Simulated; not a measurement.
Computed with an electronic-structure code, DFT PBE, scalar-relativistic, plane waves, PAW. All cells share a 420 eV cutoff and Γ-centred k meshes spaced about 0.3 Å⁻¹ or finer (0.25 for metals, 2π included). No spin polarisation.

Temperature and zero-point effects are left out.

Compare these two cells of Zn2CdN2, each relaxed at this level.

A.

```
CELL_PARAMETERS angstrom
-1.54313 1.54313 6.77629
1.54313 -1.54313 6.77629
1.54313 1.54313 -6.77629
ATOMIC_POSITIONS crystal
Zn 0.67766 0.67766 0.00000
Zn 0.32234 0.32234 0.00000
Cd 0.00000 0.00000 0.00000
N 0.84271 0.84271 0.00000
N 0.15729 0.15729 0.00000
```

B.

```
CELL_PARAMETERS angstrom
-2.57783 2.57783 6.02207
2.57783 -2.57783 6.02207
2.57783 2.57783 -6.02207
ATOMIC_POSITIONS crystal
Zn 0.10797 0.10797 0.00000
Zn 0.89203 0.89203 0.00000
Zn 0.64203 0.14203 0.50000
Zn 0.85797 0.35797 0.50000
Cd 0.50000 0.50000 0.00000
Cd 0.25000 0.75000 0.50000
N 0.37500 0.86651 0.99151
N 0.87500 0.38349 0.00849
N 0.13349 0.12500 0.50849
N 0.61651 0.62500 0.49151
```

Task: Which form is favoured at zero pressure, and by what margin per atom?

Result: B is lower, by 83 meV/atom. A has space group I4/mmm (No. 139), 12.9 Å³/atom and no gap on its mesh; B has space group I-42d (No. 122), 16.0 Å³/atom and a gap of 0.21 eV. Counting N atoms around Cd and Zn (those within 1.25 times the shortest such distance or 1.15 times the sum of covalent radii), A has Zn 5, Cd 2 and B has Zn 2, Cd 4. The lower one is the more open, so pressure narrows the difference. Even the lower one lies +0.40 eV/atom against the reference forms of the elements (uncorrected), so neither is stable at this level. In A, Zn is surrounded by 5 N at 2.20–2.24 Å; Cd is surrounded by 2 N at 2.13 Å; N is surrounded by 1 Cd at 2.13 Å and 5 Zn at 2.20–2.24 Å. In B, Zn has 2 N at 1.87 Å; Cd is surrounded by 4 N at 2.34 Å; N is surrounded by 2 Zn at 1.87 Å and 2 Cd at 2.34 Å. Both come from trial cells of a structure search, whose lowest cell (P3m1, 22.6 Å³/atom) lies 213 meV/atom below the lower of the two.

Kohn–Sham gaps at this level usually fall short of measured ones. Trial moments fell under 0.15 μB along the way in I4/mmm; another start might hold them. Small gaps are read on the mesh alone, and bands can cross between its points. Cells relaxed within their symmetry can be saddle points. Some candidate types were left out of the draw beforehand, so a known form may be missing.

Wall times, where recorded: PBE single point (2 runs, 5 atoms), 21 s each; PBE cell relaxation (3 runs, 5 to 10 atoms), 90 s to 8.2 min each. They ran on one thread of Intel Xeon Platinum 8375C (Ice Lake). Launch command: `dft run input.yaml --threads 1 --pin off --max-ram 2560MiB --backend cpu --events-out ev --progress --plain --runs-dir out`. This isn't a like-for-like benchmark. The hosts were shared with other jobs. The program was a development build.
